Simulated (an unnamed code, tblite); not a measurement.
## A script for HfTe₂ (GFN1-xTB)

These are simulated results from tblite 0.8.0, not measurements. The cell was built from a prototype and was relaxed with r2SCAN in plane waves (unnamed code). It may be hypothetical. It is a single sheet, repeated along a and b, with vacuum along c. All runs are without spin polarisation.

The sheet's in-plane cell has a = 4.029 Å, b = 4.029 Å (γ = 120.0°), and its outermost atoms lie 3.45 Å apart along the normal. Hf has 6 Te at 2.90 Å; Te has 3 Hf at 2.90 Å.

tblite solves periodic systems at the zone centre alone, so the script builds a cluster of 3×3×1 conventional cells (27 atoms), which folds in a coarse mesh of k points.

The script, run.py:

```python
import json
from ase import Atoms
from ase.build import make_supercell
from ase.units import Bohr, GPa, Hartree
from tblite.interface import Calculator

atoms = Atoms(['Hf', 'Te', 'Te'],
              cell=[[4.029214, 0.0, -0.0], [-2.014607, 3.489401, -0.0], [-0.0, -0.0, 31.351914]],
              scaled_positions=[[0.0, 0.0, 0.287064], [0.333333, 0.666667, 0.342046], [0.666667, 0.333333, 0.232082]],
              pbc=True)
cluster = make_supercell(atoms, [[3, 0, 0], [0, 3, 0], [0, 0, 1]])
calc = Calculator('GFN1-xTB', cluster.numbers, cluster.positions / Bohr, lattice=cluster.cell[:] / Bohr, periodic=cluster.pbc)
calc.set('temperature', 0.02 / Hartree)
calc.set('max-iter', 150)
res = calc.singlepoint()
levels = res.get('orbital-energies') * Hartree
nv = round(res.get('orbital-occupations').sum() / 2)
cells = len(cluster) // len(atoms)
out = {'energy_per_cell': res.get('energy') * Hartree / cells, 'homo': levels[nv - 1], 'lumo': levels[nv],
       'stress': (-res.get('virial') * Hartree / cluster.get_volume() / GPa).tolist(), 'charges': res.get('charges')[:len(atoms)].tolist(), 'electrons': 2 * nv / cells}
json.dump(out, open('results.json', 'w'))
for key, value in out.items():
    print(key, value)
```

Command: `python run.py`.

What it printed:

```
------------------------------------------------------------
  cycle        total energy    energy error   density error
------------------------------------------------------------
      1     -73.62316983253  -7.3701209E+01   1.1109312E+00
      2     -74.31047122224  -6.8730139E-01   1.6253082E+00
      3     -76.88826564588  -2.5777944E+00   7.2847980E-01
      4     -79.57961701212  -2.6913514E+00   1.0184487E-01
      5     -79.25193511245   3.2768190E-01   2.2033548E-01
      6     -79.55135519480  -2.9942008E-01   7.6469832E-02
      7     -79.57657322533  -2.5218031E-02   2.5481514E-02
      8     -79.57956227985  -2.9890545E-03   4.1802038E-03
      9     -79.57963572179  -7.3441934E-05   1.2526720E-03
     10     -79.57964270639  -6.9846004E-06   3.3145704E-04
     11     -79.57964319258  -4.8619799E-07   1.0057612E-04
     12     -79.57964323283  -4.0247670E-08   2.0970002E-05
     13     -79.57964323438  -1.5441941E-09   1.1706524E-05
------------------------------------------------------------

energy_per_cell -240.60804352577964
homo -9.13274478447074
lumo -8.691296547548173
stress [[0.7582528933915602, -8.045496848008218e-06, 1.29702063583426e-05], [-8.045496847995495e-06, 0.7582469033345206, -6.300529550727832e-06], [1.2970206358281687e-05, -6.300529550570652e-06, -1.1266911092119156]]
charges [0.7551946192746606, -0.37759717947839905, -0.3775971794693235]
electrons 16.0
```

The cycle table is in hartree for the whole cluster, and the lines after it are in eV (the energy for one cell). The printed stress is in GPa and positive in compression, and the pressure is its mean diagonal, here averaged over the vacuum too.

GFN1-xTB gives a gap of 0.44 eV. On the same cell, plane-wave PBE (unnamed code, 12×12×1 k points and the special points) gives no gap (an overlap of 0.11 eV at the points read) and r2SCAN a gap of 0.14 eV; on shared hosts these took about 16 and 45 core-seconds on the 3-atom cell. Spin-orbit coupling, left out in all these runs, can cut or reorder the gap by tenths of an eV, up to about 1 eV with Pb or Bi. It shows a gap where PBE has none, though the cluster may miss the k points where PBE's bands overlap. xTB was fitted to molecules, so gaps, charges and pressures of solids can be far off, and the gap also depends on the size of the cluster.

xTB was fitted mostly to molecules, and a small cluster samples few k points, so gaps, pressures and kinks along a curve can be far from a solid's.

No spin-orbit coupling is included; it can move band edges with weight on the heavy atoms by tenths of an eV.
